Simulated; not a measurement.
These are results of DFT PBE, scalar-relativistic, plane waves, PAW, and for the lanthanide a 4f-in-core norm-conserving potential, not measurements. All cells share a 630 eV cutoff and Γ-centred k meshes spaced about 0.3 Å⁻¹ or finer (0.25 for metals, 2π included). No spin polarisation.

Temperature and zero-point effects are left out.

Two relaxed structures of DyAs4Os:

A.

Space group Cmmm (No. 65). a = 5.463 Å, b = 6.708 Å, c = 6.958 Å, α = 90.00°, β = 90.00°, γ = 90.00°
| atom | site | symmetry | x | y | z |
| --- | --- | --- | --- | --- | --- |
| Dy | 2a | mmm | 0.0000 | 0.0000 | 0.0000 |
| As | 8m | ..2 | 0.2500 | 0.2500 | 0.2917 |
| Os | 2d | mmm | 0.0000 | 0.0000 | 0.5000 |

B.

Space group P4/mmm (No. 123). a = 4.093 Å, b = 4.093 Å, c = 7.552 Å, α = 90.00°, β = 90.00°, γ = 90.00°
| atom | site | symmetry | x | y | z |
| --- | --- | --- | --- | --- | --- |
| Dy | 1a | 4/mmm | 0.0000 | 0.0000 | 0.0000 |
| As | 4i | 2mm. | 0.5000 | 0.0000 | 0.7096 |
| Os | 1d | 4/mmm | 0.5000 | 0.5000 | 0.5000 |

Question: Which form is favoured at zero pressure, and by what margin per atom?

Answer: B is lower, by 102 meV/atom. A has space group Cmmm (No. 65), 21.2 Å³/atom and no gap on its mesh; B has space group P4/mmm (No. 123), 21.1 Å³/atom and no gap. In A, Dy has 8 As at 2.97 Å and 2 Os at 3.48 Å; As is surrounded by 2 Os at 2.60 Å, 2 As at 2.73 Å, 1 As at 2.90 Å, 2 Dy at 2.97 Å and 2 As at 3.35 Å; Os is surrounded by 8 As at 2.60 Å and 2 Dy at 3.48 Å. In B, Dy has 8 As at 3.00 Å; As has 2 Os at 2.59 Å, 4 As at 2.89 Å, 2 Dy at 3.00 Å and 1 As at 3.17 Å; Os is surrounded by 8 As at 2.59 Å. Both come from trial cells of a structure search.

These runs have no spin–orbit coupling, which can matter for Os. Trial moments fell under 0.15 μB along the way in Cmmm and P4/mmm; another start might hold them. Cells relaxed within their symmetry can be saddle points.

The lanthanide is trivalent by construction, without f bands, f moments or other valences.

Wall-clock times, where recorded: PBE single point (2 runs, 6 atoms), 29 to 55 s each on one thread; PBE cell relaxation (2 runs, 6 atoms), 2.2 to 3.8 min each on one thread; PBE phonon run, 13 min on 3 threads. They ran on Arm Neoverse V2. Launch command of the longest: `dft run input.yaml --threads 3 --pin off --max-ram 8448MiB --backend cpu --events-out ev --progress --plain --runs-dir out`. The times give a sense of scale, and aren't a controlled comparison. The hosts were shared with other jobs. The program was a development build.
